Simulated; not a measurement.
**Calculated with an electronic-structure code: NiO, single run**

The input file (plane waves):

```yaml
crystal:
  lattice:
    - [4.22101855, 2.11050928, 2.11050928]
    - [2.11050928, 4.22101855, 2.11050928]
    - [2.11050928, 2.11050928, 4.22101855]
  atoms:
    - { symbol: Ni, position: [0.0, 0.0, 0.0], spin: 1.6 }
    - { symbol: Ni, position: [0.5, 0.5, 0.5], spin: -1.6 }
    - { symbol: O, position: [0.25, 0.25, 0.25] }
    - { symbol: O, position: [0.75, 0.75, 0.75] }
kpoints:
  mp_grid: { grid: [7, 7, 7], shift: [0, 0, 0] }
magnetization:
  spin_polarized: true
scf:
  occupations: { method: fermi_dirac, width: 0.0204 }
  lower_state_search: full
hamiltonian:
  pseudopotentials: { kind: paw }
  xc: r2scan
basis:
  ecutwfc: 500
output:
  forces: true
  stress: true
  eigenvalues: true
```

Run with:

```bash
dft run input.yaml --threads 1 --pin off --max-ram 2560MiB --backend cpu --events-out ev --progress --plain --runs-dir out
```

Origin of the cell: a known structure type with other elements, at an estimated volume, so it need not be a known compound.

Output (shortened):

```
basis.fft_grid_basis auto: the FFT boxes are laid along the combinations [[1, 0, -1], [0, 1, -1], [0, 0, 1]] of the cell's own vectors, 2.985, 2.985 and 5.170 Å long. The dense box has 24×24×40 points. […]
the run goes by scf.lower_state_search full: where its kind and settings allow, a search for a lower-energy state can add stability tests and further SCF calculations, which can take many tim […]
Pseudopotentials: kind: paw
Pseudopotential: Ni, paw, valence charge 18, recommended cutoff 500 eV (meta_gga), Ni.paw
Pseudopotential: O, paw, valence charge 6, recommended cutoff 500 eV (meta_gga), O.paw
Functional definition: r2SCAN
  exchange = r2scan_x(k0 = k0, k1 = k1, a1 = a1)
  correlation = r2scan_c
Crystal: 4 atoms, lattice volume = 37.603 Å³
Basis set: ecut = 500 eV, 1007 PW (Γ), FFT grids on a1−a3, a2−a3, a3, exchange–correlation on 96×96×160 points (64 copies of the dense FFT grid, shifted against one another)
Bands: 31, of which v1, the nominal top of the filled ones, is band 24 counted from 1 (23 counted from 0)
[… 12 lines left out …]
Starting moments: Σ|m| = 3.2 μB on 2 of 4 sites
Starting magnetic order: antiferromagnet; a translation exchanges its spin sublattices: spin-degenerate at every k-point
Functional: x = r2scan, c = r2scan; τ floored in thin density (d = 2e-4 eV/Å³)
SCF iter   1: F=-12817.884453 eV  HF=-12824.009637 eV  Δρ=1.27e-1  dr2=1.43e1  dr2_τ=2.48e-2  dr2_m=4.81e-1  M=0.000 μB ∫|m|=2.683 μB
SCF iter   2: F=-12825.952947 eV  HF=-12825.961360 eV  Δρ=6.59e-2  dr2=1.50e0  dr2_τ=8.82e-2  dr2_m=6.98e-1  M=0.000 μB ∫|m|=3.355 μB  defer=106  κ⁻¹=1.0e0(r=1)
SCF iter   3: F=-12827.069260 eV  HF=-12826.044296 eV  Δρ=4.33e-2  dr2=2.80e-1  dr2_τ=1.67e-2  dr2_m=3.58e-1  M=0.000 μB ∫|m|=3.299 μB  defer=119  κ⁻¹=7.9e-3(r=2)
SCF iter   4: F=-12827.120386 eV  HF=-12827.313185 eV  Δρ=2.60e-2  dr2=4.86e-2  dr2_τ=3.15e-3  dr2_m=1.81e-1  M=0.000 μB ∫|m|=3.525 μB  defer=122
SCF iter   5: F=-12826.865435 eV  HF=-12827.255672 eV  Δρ=2.07e-2  dr2=4.21e-1  dr2_τ=4.07e-3  dr2_m=1.93e-2  M=0.000 μB ∫|m|=3.416 μB  defer=122
SCF iter   6: F=-12827.154472 eV  HF=-12827.179460 eV  Δρ=5.07e-3  dr2=2.29e-2  dr2_τ=2.65e-3  dr2_m=2.17e-4  M=0.000 μB ∫|m|=3.500 μB  defer=123  κ⁻¹=1.0e0(r=1)
SCF iter   7: F=-12827.174401 eV  HF=-12827.172597 eV  Δρ=1.60e-3  dr2=3.40e-4  dr2_τ=1.20e-5  dr2_m=7.38e-4  M=0.000 μB ∫|m|=3.484 μB  defer=123  κ⁻¹=1.5e-3(r=2)
SCF iter   8: F=-12827.174570 eV  HF=-12827.173716 eV  Δρ=1.12e-3  dr2=1.95e-4  dr2_τ=5.69e-6  dr2_m=3.75e-4  M=0.000 μB ∫|m|=3.484 μB  defer=123  κ⁻¹=1.4e-4(r=3)
SCF iter   9: F=-12827.174744 eV  HF=-12827.174734 eV  Δρ=2.62e-4  dr2=1.14e-5  dr2_τ=4.13e-7  dr2_m=1.98e-5  M=0.000 μB ∫|m|=3.484 μB  defer=123  κ⁻¹=8.1e-6(r=4)
SCF iter  10: F=-12827.174753 eV  HF=-12827.174747 eV  Δρ=7.14e-5  dr2=4.03e-6  dr2_τ=8.25e-8  dr2_m=7.63e-7  M=0.000 μB ∫|m|=3.484 μB  defer=123  κ⁻¹=5.0e-7(r=5)
SCF iter  11: F=-12827.174754 eV  HF=-12827.174754 eV  Δρ=4.05e-5  dr2=3.10e-7  dr2_τ=1.35e-8  dr2_m=3.94e-7  M=0.000 μB ∫|m|=3.484 μB  defer=123  κ⁻¹=1.8e-7(r=6)
SCF iter  12: F=-12827.174754 eV  HF=-12827.174754 eV  Δρ=8.66e-6  dr2=2.28e-9  dr2_τ=8.34e-10  dr2_m=2.43e-8  M=0.000 μB ∫|m|=3.484 μB  defer=123  κ⁻¹=1.8e-8(r=7)
SCF iter  13: F=-12827.174754 eV  HF=-12827.174754 eV  Δρ=8.80e-6  dr2=2.35e-8  dr2_τ=5.12e-10  dr2_m=1.85e-8  M=0.000 μB ∫|m|=3.484 μB
SCF 2 converged in 5 iterations: F = -12827.174754 eV  dr2 = 4.35e-8
an SCF from the run's close, with 11 of the crystal's symmetry operations and the antiferromagnet's anti-translation given up (172 k-points in place of 44), reached no lower state that the run goes on to. […]
SCF converged after 13 iterations
Magnetization: 0.0000 μB (24.0000 up, 24.0000 down)
Absolute magnetization: 3.4811 μB (∫|ρ↑−ρ↓|, with the PAW one-centre terms)
Spin contamination: 1.8214 ħ² per cell (⟨S²⟩ above its minimum at these occupations)
Per-site moments (μB) at R_I (Å): [(1.587444, 0.870585), (-1.587444, 0.870585), (2.165e-16, 0.870585), (-2.083e-16, 0.870585)]
Free energy (F): -12827.174754 eV
Harris-Foulkes:  -12827.174754 eV  (|F-HF|=1.54e-8)
Internal energy: -12827.174754 eV  (E = F + TS)
E sigma→0 (E₀):  -12827.174754 eV
Fermi energy:    13.870774 eV
--- Per-component energies (eV) ---
  E_band       = -747.749053
  E_kinetic    = 901.377210
  E_local      = -8112.880716  (includes V_loc(G=0)·N_el)
  E_nonlocal   = 1393.284333
  E_hartree    = 3341.598177
  E_xc         = -298.984625
  E_vxc        = -435.052925  (∫ρ·V_xc dr)
  E_paw        = -3617.208560  (= ΣΔE_a)
  E_vpaw       = -1206.535811  (= ΣTr[D̂ρ^β])
  E_aug_tail   = 0.002153  (compensation charges beyond the density's cutoff)
  E_vtau       = 28.848323  (kinetic-family band-sum trace: ∫τ·v_τ [+ j·A + Jᵃ·Aᵃ] dr)
  E_ewald      = -6433.698707
  E_core_change = -0.664019  (= ΣΔE_core)
  E_smearing   = -0.000000  (= −TS)
  Σ components = -12827.174754   (vs F -12827.174754, Δ=0.00e0)
--- Forces (eV/Å), atoms counted from 1 ---
  atom   1  Ni     0.000000    -0.000000     0.000000
  atom   2  Ni     0.000000    -0.000000     0.000000
  atom   3  O     -0.000000    -0.000000    -0.000000
  atom   4  O      0.000000     0.000000     0.000000
  max |Σ_I F_I| component: 0.0 eV/Å
--- Stress (GPa, compression-positive) ---
       -8.271777      -0.187159      -0.187159
       -0.187159      -8.271777      -0.187159
       -0.187159      -0.187159      -8.271777
  P = ⅓ Tr σ = -8.2718 GPa (-82.718 kbar)
```

Caveats: one start, so the magnetic state may not be the lowest.

It ran for 4.2 min on 1 thread of Intel(R) Xeon(R) Platinum 8259CL CPU @ 2.50GHz (Skylake/Cascade Lake), on a shared host, peak memory 0.89 GiB, from the program's own first density.
